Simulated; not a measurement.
The system is B.

```
B
1.0
     1.62456    0.00000    0.00000
     0.00000    2.86615    0.00000
     0.00000    0.00000    3.91440
B
2
Cartesian
  0.0000 1.4331 2.3849
  0.8123 0.0000 1.5295
```

The cell was built by a generator and needn't be a form met in nature.

- Program: an electronic-structure code
- Task: relaxation of cell and atoms
- Functional: PBE0
- Potentials or basis: built-in PAW
- Cutoff: 420 eV (not typed: the program's choice for these potentials)
- k mesh: 8 × 5 × 4
- Occupations: fermi-dirac, width 0.05 eV
- Spin: no spin polarisation

At the start: volume 9.11 Å³/atom.

Question: Where does the relaxation end?

Answer: It ends after 40 steps and the volume is 13.45 Å³/atom (+47.5 %); space group Pmmn (No. 59, to 0.05 Å).

The path:
| step | energy change (eV) | largest force (eV/Å) | volume (Å³) |
| --- | --- | --- | --- |
| 1 | 0.0000 | 0.2809 | 18.23 |
| 2 | -0.0198 | 0.2973 | 18.22 |
| 3 | -0.0418 | 0.2153 | 18.24 |
| 4 | -0.0426 | 0.0377 | 18.40 |
| 5 | -0.0463 | 0.0751 | 18.42 |
| 6 | -0.0487 | 0.0258 | 18.57 |
| 7 | -0.0519 | 0.0116 | 19.11 |
| 8 | -0.0570 | 0.0362 | 19.32 |
| 9 | -0.0582 | 0.0178 | 19.68 |
| 10 | -0.0586 | 0.0038 | 19.80 |
| 11 | -0.0620 | 0.0228 | 20.05 |
| 12 | -0.0632 | 0.0062 | 20.54 |
| 13 | -0.0631 | 0.0064 | 20.57 |
| 14 | -0.0631 | 0.0001 | 20.56 |
| 15 | -0.0733 | 0.0084 | 20.56 |
| 16 | -0.0754 | 0.0013 | 21.14 |
| 17 | -0.0754 | 0.0191 | 21.73 |
| 18 | -0.0755 | 0.0044 | 21.78 |
| 19 | -0.0754 | 0.0002 | 21.82 |
| 20 | -0.0753 | 0.0011 | 21.86 |
| 21 | -0.0780 | 0.0011 | 21.86 |
| 22 | -0.0842 | 0.0665 | 22.25 |
| 23 | -0.0878 | 0.0181 | 23.01 |
| 24 | -0.0878 | 0.0410 | 23.80 |
| 25 | -0.0875 | 0.0055 | 23.99 |
| 26 | -0.0875 | 0.0002 | 24.02 |
| 27 | -0.0931 | 0.0041 | 24.02 |
| 28 | -0.0936 | 0.0017 | 24.55 |
| 29 | -0.0934 | 0.0080 | 25.08 |
| 30 | -0.0934 | 0.0005 | 25.10 |
| 31 | -0.0949 | 0.0009 | 25.10 |
| 32 | -0.0947 | 0.0040 | 25.65 |
| 33 | -0.0946 | 0.0014 | 25.82 |
| 34 | -0.0955 | 0.0006 | 25.82 |
| 35 | -0.0952 | 0.0031 | 26.24 |
| 36 | -0.0951 | 0.0009 | 26.41 |
| 37 | -0.0958 | 0.0000 | 26.41 |
| 38 | -0.0955 | 0.0020 | 26.77 |
| 39 | -0.0954 | 0.0005 | 26.89 |
| 40 | -0.0959 | 0.0009 | 26.89 |

Final structure:
```xyz
2
Lattice="1.5939 0.0000 0.0000 0.0000 2.8601 0.0000 0.0000 0.0000 5.8989" Properties=species:S:1:pos:R:3 pbc="T T T"
B     0.0000    1.4301    3.4321
B     0.7969    0.0000    2.4669
```

Caveat: the k mesh is coarse (spacing up to 0.48 Å⁻¹), so the values aren't converged, least of all with exact exchange; the volume moved by over 15 %; the plane-wave basis is chosen anew once the cell has moved, so the energies of steps on either side of that aren't comparable; this functional lacks dispersion, which binds the layers, so the pressure and a relaxed spacing across them are unreliable, and here the layers came unbound; the PAW data sets come from PBE, with cores solved anew for the run's functional, which leaves a small shift of forces and pressure.

The PBE0 cell relaxation behind this (2 atoms in its input) needed 6.1 min of wall time on one NVIDIA H100 GPU, with 2 threads of AMD EPYC 7R13 (Zen 3). The host was shared, and the program was a development build.
